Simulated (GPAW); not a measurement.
Crystal: HoTe.

```
Ho Te
1.0
     0.00000    3.03600    3.03600
     3.03600    0.00000    3.03600
     3.03600    3.03600    0.00000
Ho Te
1 1
Direct
  0.50000 0.50000 0.50000
  0.00000 0.00000 0.00000
```

The cell comes from a database or a generator and needn't be the stable form of this composition.

Base run:

```yaml
Program: GPAW 26.7.0
Functional: PBE
Potentials_or_basis: GPAW PAW data sets (gpaw-data 1.2.1)
Cutoff: 600 eV
Basis: pw
k_mesh: 5 × 5 × 5
Occupations: gaussian, width 0.05 eV
Spin: no spin polarisation
Hubbard_terms: Ho f U = 4 eV
```

Its results: band gap on the k mesh none (metal or under the smearing width); pressure 7.4 GPa.

Problem. The run is repeated on the same cell with these changes: functional from PBE to r2SCAN; hubbard terms from Ho f U = 4 eV to Ho f U = 6 eV. What comes out?

Solution. Band gap on the k mesh none (metal or under the smearing width); pressure 8.8 GPa.

Several settings changed at once, so the effect can't be laid on one alone.

Caveats: the cutoff is short for stress and forces, so pressures can be off by a GPa or more; one-centre terms of the f shell are cut off; U without spin polarisation on a metal has little footing; the PAW data sets were made with another functional, which shifts forces and pressure a little (some runs).

Of two timed runs behind this (inputs of 2 atoms), the shorter took 16 s of wall time and the longer 40 s, on one thread of AMD EPYC 7R43 (Zen 3). The hosts were shared with other jobs, which can slow a run.
